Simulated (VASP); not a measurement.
# Tl (I4/mmm) in VASP: notebook

One crystal, Tl, is run at these levels: PBE; tasks: electric field gradients.

All numbers are computed with VASP 6.6.1; they aren't measurements. Logs are shortened: lines on timing, memory, paths and dates and some standing lists are left out, and cuts for length are marked.

**1. The cell of the first run**

It takes space group I4/mmm (No. 139, tetragonal). The conventional cell has a = 4.015 Å, b = 4.015 Å, c = 3.895 Å, α = 90.00°, β = 90.00°, γ = 90.00°. Tl (site symmetry 4/mmm) is surrounded by 10 Tl at 3.44 to 3.90 Å.

This isn't the form of Tl at room conditions, which is hcp.

**2. Electric field gradients, PBE (z stretched by -2 % at fixed volume, crystal datasets)**

Input file INCAR:

```
SYSTEM = Tl
PREC     = Accurate       ! precision mode
ENCUT    = 520            ! plane-wave cutoff, eV
EDIFF    = 1E-8           ! SCF threshold, eV
ISMEAR   = -1             ! smearing method
SIGMA    = 0.05           ! smearing width, eV
LREAL    = .FALSE.        ! projectors in reciprocal space
LASPH    = .TRUE.         ! aspherical terms in the spheres
NELM     = 100            ! most SCF steps
ALGO     = Fast           ! electronic algorithm
ISIF     = 2              ! what is computed and relaxed
LWAVE    = .FALSE.        ! write WAVECAR
LCHARG   = .FALSE.        ! write CHGCAR
GGA      = PE             ! functional
LEFG     = .TRUE.       
NBANDS   = 12             ! bands
```

Input file KPOINTS:

```
regular mesh
0
G
  12 12 12
  0 0 0
```

Input file POSCAR:

```
Tl
1.0
   -2.0075483613      2.0075483613      1.9476240540
    2.0075483613     -2.0075483613      1.9476240540
    2.0075483613      2.0075483613     -1.9476240540
Tl
1
Direct
    0.0000000000      0.0000000000      0.0000000000
```

Potentials or basis: VASP PAW PBE potentials, release 64 (Tl_d).

Command:

```console
$ cat potpaw_PBE.64/Tl_d/POTCAR > POTCAR
$ mpirun -np 1 vasp_std > vasp.out
```

OUTCAR:

```text
SYSTEM = Tl
   PREC = Accurate
   ENCUT = 520
   EDIFF = 1E-8
   ISMEAR = -1
   LREAL = .FALSE.
   LASPH = .TRUE.
   NELM = 100
   ISIF = 2
   GGA = PE

 ion  position               nearest neighbor table
   1  0.000  0.000  0.000-

  LATTYP: Found a body centered tetragonal cell.
 ALAT       =     4.0150967226
 C/A-ratio  =     0.9701505037

  Lattice vectors:

 A1 = (  -2.0075483613,   2.0075483613,   1.9476240540)
 A2 = (   2.0075483613,  -2.0075483613,   1.9476240540)
 A3 = (   2.0075483613,   2.0075483613,  -1.9476240540)

Analysis of symmetry for initial positions (statically):
=====================================================================
 Subroutine PRICEL returns:
 Original cell was already a primitive cell.

 Routine SETGRP: Setting up the symmetry group for a
 body centered tetragonal supercell.

 Subroutine GETGRP returns: Found 16 space group operations
 (whereof 16 operations were pure point group operations)
 out of a pool of 16 trial point group operations.

The static configuration has the point symmetry D_4h.

Analysis of symmetry for dynamics (positions and initial velocities):
=====================================================================
 Subroutine PRICEL returns:
 Original cell was already a primitive cell.

 Routine SETGRP: Setting up the symmetry group for a
 body centered tetragonal supercell.

 Subroutine GETGRP returns: Found 16 space group operations
 (whereof 16 operations were pure point group operations)
 out of a pool of 16 trial point group operations.

The dynamic configuration has the point symmetry D_4h.

 Subroutine INISYM returns: Found 16 space group operations
 (whereof 16 operations are pure point group operations),
 and found     1 'primitive' translations

----------------------------------------------------------------------------------------

                                     Primitive cell

  volume of cell :      31.3977

  direct lattice vectors                    reciprocal lattice vectors
    -2.007548361  2.007548361  1.947624054     0.000000000  0.249060003  0.256723056
     2.007548361 -2.007548361  1.947624054     0.249060003  0.000000000  0.256723056
     2.007548361  2.007548361 -1.947624054     0.249060003  0.249060003  0.000000000

  length of vectors
     3.442926125  3.442926125  3.442926125     0.357683677  0.357683677  0.352224033

  position of ions in fractional coordinates (direct lattice)
     0.000000000  0.000000000  0.000000000

  ion indices of the primitive-cell ions
   primitive index   ion index
                 1           1

----------------------------------------------------------------------------------------

 KPOINTS: regular mesh

Automatic generation of k-mesh.
 Grid dimensions read from file:
 generate k-points for:   12   12   12

 Generating k-lattice:

  Cartesian coordinates                     Fractional coordinates (reciprocal lattice)
     0.000000000  0.020755000  0.021393588     0.083333333  0.000000000  0.000000000
     0.020755000  0.000000000  0.021393588     0.000000000  0.083333333  0.000000000
     0.020755000  0.020755000  0.000000000     0.000000000  0.000000000  0.083333333

  Length of vectors
     0.029806973  0.029806973  0.029352003

  Shift w.r.t. Gamma in fractional coordinates (k-lattice)
     0.000000000  0.000000000  0.000000000

 Subroutine IBZKPT returns following result:
 ===========================================

 Found    163 irreducible k-points:

 Following reciprocal coordinates:
            Coordinates               Weight
  0.000000  0.000000  0.000000      1.000000
  0.083333  0.000000  0.000000      8.000000
  0.166667  0.000000  0.000000      8.000000
  0.250000  0.000000  0.000000      8.000000
  0.333333 -0.000000  0.000000      8.000000
  0.416667 -0.000000  0.000000      8.000000
[... 16 lines left out ...]
  0.500000  0.166667  0.000000     16.000000
 -0.416667  0.166667 -0.000000     16.000000
 [... further k-points ...]
   k-points           NKPTS =    163   k-points in BZ     NKDIM =    163   number of bands    NBANDS=     12
   number of dos      NEDOS =    301   number of ions     NIONS =      1
   total plane-waves  NPLWV =  21952
   dimension x,y,z NGX =    28 NGY =   28 NGZ =   28
   dimension x,y,z NGXF=    56 NGYF=   56 NGZF=   56
   ions per type =               1
   NGX,Y,Z   is equivalent  to a cutoff of  13.52, 13.52, 13.52 a.u.
   NGXF,Y,Z  is equivalent  to a cutoff of  27.04, 27.04, 27.04 a.u.
 SYSTEM =  Tl
   PREC   = accura    normal or accurate (medium, high low for compatibility)
   ISTART =      0    job   : 0-new  1-cont  2-samecut
   ICHARG =      2    charge: 1-file 2-atom 10-const
   ISPIN  =      1    spin polarized calculation?
   LNONCOLLINEAR =      F non collinear calculations
   LSORBIT =      F    spin-orbit coupling
   LASPH  =      T    aspherical Exc in radial PAW
   ENCUT  =  520.0 eV  38.22 Ry    6.18 a.u.   6.40  6.40  6.40*2*pi/ulx,y,z
   NELM   =    100;   NELMIN=  2; NELMDL= -5     # of ELM steps
   EDIFF  = 0.1E-07   stopping-criterion for ELM
   LREAL  =      F    real-space projection
   EDIFFG = 0.1E-06   stopping-criterion for IOM
   NSW    =      0    number of steps for IOM
   IBRION =     -1    ionic relax: 0-MD 1-quasi-New 2-CG
   NFREE  =      0    steps in history (QN), initial steepest desc. (CG)
   ISIF   =      2    stress and relaxation
   ISYM   =      2    0-nonsym 1-usesym 2-fastsym
   POTIM  = 0.5000    time-step for ionic-motion
   TEBEG  =    0.0;   TEEND  =   0.0 temperature during run
   PSTRESS=    0.0 pullay stress
   NELECT =      13.0000    total number of electrons
   NUPDOWN=      -1.0000    fix difference up-down
   EMIN   =  10.00;   EMAX   =-10.00  energy-range for DOS
   EFERMI =   0.00;   METHOD = LEGACY
   ISMEAR =    -1;   SIGMA  =   0.05  broadening in eV -4-tet -1-fermi 0-gaus
   EFERMI_NEDOS =   21; number of points for ismear=-14 and -15
   IALGO  =     68    algorithm
   IMIX   =      4    mixing-type and parameters
     AMIX     =   0.40;   BMIX     =  1.00
     AMIX_MAG =   1.60;   BMIX_MAG =  1.00
  volume/ion in A,a.u.               =      31.40       211.88
  Fermi-wavevector in a.u.,A,eV,Ry     =   1.220179  2.305804 20.256856  1.488837
  Thomas-Fermi vector in A             =   2.355405
   LORBIT       =      0    0 simple, 1 ext, 2 COOP (PROOUT), +10 PAW based schemes
   GGA     = PE    functional components
   LHFCALC =     F    Hartree Fock is set to
   AEXX    =    0.0000 exact exchange contribution
   IVDW    =     0    specifies the selected vdW correction
   LEPSILON=     F    determine dielectric tensor
   LRPA    =     F    only Hartree local field effects (RPA)
 non-spin polarized calculation
 RMM-DIIS sequential band-by-band and
  energy-cutoff  :      520.00
  volume of cell :       31.40
 maximum number of plane-waves:       879
 NGX is ok and might be reduce to    28
   NGX = 13   NGY = 13   NGZ = 13

 number of electron      13.0000000 magnetization

 Free energy of the ion-electron system (eV)
  ---------------------------------------------------
  ext. energy  EPLUGINS =         0.00000000
  ---------------------------------------------------
  free energy    TOTEN  =        -2.22009590 eV

  energy without entropy =       -2.21368799  energy(sigma->0) =       -2.21689194

 E-fermi :   5.5955     XC(G=0):  -9.7337

 val. band max:        5.5667312027   @ k =   0.5000   0.2500   0.0000
 cond. band min:       5.6006910520   @ k =   0.5000   0.2500   0.0833
 fundamental gap:      0.0339598493
 Fermi energy:         5.5954987029

 k-point     1 :       0.0000    0.0000    0.0000
  band No.  band energies     occupation
      1      -5.9405      2.00000
      2      -5.9085      2.00000
      3      -5.9085      2.00000
      4      -5.5938      2.00000
      5      -5.5622      2.00000
      6      -3.7998      2.00000
      7      15.4096      0.00000
      8      15.4096      0.00000
      9      15.6725      0.00000
     10      17.6729      0.00000
     11      17.6729      0.00000
     12      17.9961      0.00000
[... 331 lines left out ...]
 k-point    24 :      -0.4167    0.1667   -0.0000
  band No.  band energies     occupation
      1      -6.0041      2.00000
      2      -5.8976      2.00000
      3      -5.6279      2.00000
      4      -5.6119      2.00000
      5      -5.5196      2.00000
      6      -1.0475      2.00000
      7       6.6131      0.00000
      8       9.2931      0.00000
      9      12.3731      0.00000
     10      16.5344      0.00000
     11      18.5297      0.00000
     12      19.5948      0.00000

 [... further k-points ...]

------------------------ aborting loop because EDIFF is reached ----------------------------------------

  FORCE on cell =-STRESS in cart. coord.  units (eV):
  Direction    XX          YY          ZZ          XY          YZ          ZX
  --------------------------------------------------------------------------------------
  -------------------------------------------------------------------------------------
  Total        0.0080850      0.0080850     -0.0576857      0.0000000      0.0000000      0.0000000
  in kB        0.4125647      0.4125647     -2.9436170      0.0000000      0.0000000      0.0000000
  external PRESSURE =      -0.7061625 kB  Pullay stress =       0.0000000 kB

 VOLUME and BASIS-vectors are now :
 -----------------------------------------------------------------------------
  energy-cutoff  :      520.00
  volume of cell :       31.40
      direct lattice vectors                 reciprocal lattice vectors
    -2.007548361  2.007548361  1.947624054     0.000000000  0.249060003  0.256723056
     2.007548361 -2.007548361  1.947624054     0.249060003  0.000000000  0.256723056
     2.007548361  2.007548361 -1.947624054     0.249060003  0.249060003  0.000000000

 POSITION                                       TOTAL-FORCE (eV/Angst)
 -----------------------------------------------------------------------------------
      0.00000      0.00000      0.00000        -0.000000      0.000000      0.000000
 -----------------------------------------------------------------------------------
    total drift:                               -0.000000     -0.000000      0.000000

  FREE ENERGIE OF THE ION-ELECTRON SYSTEM (eV)
  ---------------------------------------------------
  free  energy   TOTEN  =        -2.2200959030 eV

  energy  without entropy=       -2.2136879869  energy(sigma->0) =       -2.21689194

 Electric field gradients (V/A^2)
---------------------------------------------------------------------
 ion       V_xx      V_yy      V_zz      V_xy      V_xz      V_yz
---------------------------------------------------------------------
   1       0.455     0.455    -0.910    -0.000    -0.000    -0.000
---------------------------------------------------------------------

 Electric field gradients after diagonalization (V/A^2)
 (convention: |V_zz| > |V_xx| > |V_yy|)
----------------------------------------------------------------------
 ion       V_xx      V_yy      V_zz     asymmetry (V_yy - V_xx)/ V_zz
----------------------------------------------------------------------
   1       0.456     0.455    -0.910       0.001
----------------------------------------------------------------------

           NMR quadrupolar parameters

 Cq : quadrupolar parameter    Cq=e*Q*V_zz/h
 eta: asymmetry parameters     (V_yy - V_xx)/ V_zz
 Q  : nuclear electric quadrupole moment in mb (millibarn)
----------------------------------------------------------------------
 ion       Cq(MHz)       eta       Q (mb)
----------------------------------------------------------------------
   1      -0.002       0.001       1.000
----------------------------------------------------------------------
```

It took 49 s on 1 thread of Intel Xeon Platinum 8488C (Sapphire Rapids), shared host; peak memory 0.19 GiB.

Results:

| Item | Value |
| --- | --- |
| Free energy | -2.2201 eV |
| Pressure | -0.1 GPa |
| Band gap on the k mesh | none (metal or under the smearing width) |

Levels at points of the mesh, in eV from the Fermi level:
```tsv
k point	band 2	band 3	band 4	band 5	band 6	band 7	band 8	band 9	band 10	band 11
(0.00, 0.00, 0.00)	-11.50	-11.50	-11.19	-11.16	-9.40	9.81	9.81	10.08	12.08	12.08
(0.50, 0.00, 0.00)	-11.61	-11.19	-11.16	-10.95	-4.97	-2.30	5.37	6.73	9.29	10.58
(0.50, 0.50, 0.00)	-11.61	-11.22	-11.18	-10.95	-5.13	-2.39	5.74	7.22	9.77	11.02
(0.50, 0.50, 0.50)	-11.66	-11.01	-11.01	-10.99	-2.07	1.31	1.31	1.86	6.10	6.45
```

Electric field gradients, principal values (V/Å²):
| atom | Vxx | Vyy | Vzz |
| --- | --- | --- | --- |
| 1 Tl | 0.455 | 0.456 | -0.910 |

(Part 1 of 2 ends here.)
